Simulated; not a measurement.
Runs of the program on CaF2. It takes space group P6/mmm (No. 191, hexagonal). Conventional cell: a = 3.873 Å, b = 3.873 Å, c = 2.947 Å, α = 90.00°, β = 90.00°, γ = 120.00°. Around Ca (site symmetry 6/mmm) lie 12 F at 2.68 Å and 2 Ca at 2.95 Å. F (site symmetry -6m2) has 3 F at 2.24 Å as nearest neighbours. The cell was built by a generator and needn't be a form met in nature.

```tsv
screening (1/Å)	gap on the mesh (eV)	pressure (GPa)
0.3	5.13	-2.3
0.1	(a)	-2.4
0.15	5.62	-2.4
0.2	5.45	-2.3
```

Alike in all rows: task single point; level HSE06 form with a typed share of exact exchange; potentials or basis built-in PAW; no spin polarisation; cell as given; k mesh 4 × 4 × 5; cutoff (eV) 420; smearing fermi-dirac 0.05 eV; the mesh is coarse, so values aren't converged.

Fill in the values left out.

(a) 5.81.

Caveats: all runs use coarse meshes; odd divisions of the mesh miss points on the zone boundary, where band edges often lie, so the gap on the mesh can be too wide; the PAW data sets come from PBE, with cores solved anew for the run's functional, which leaves a small shift of forces and pressure; the thresholds are loose for stress.

A k mesh can miss the band edges.

Timing: 4 timed runs behind this (inputs of 3 atoms) took 7.5 to 8.4 s of wall time each, on 2 threads of Intel Xeon Platinum 8223CL (Skylake/Cascade Lake). Launch command: `dft run input.yaml --threads 2 --pin off --max-ram 5632MiB --backend cpu --events-out ev --progress --plain --runs-dir out`. The hosts were shared with other jobs. The program was a development build.
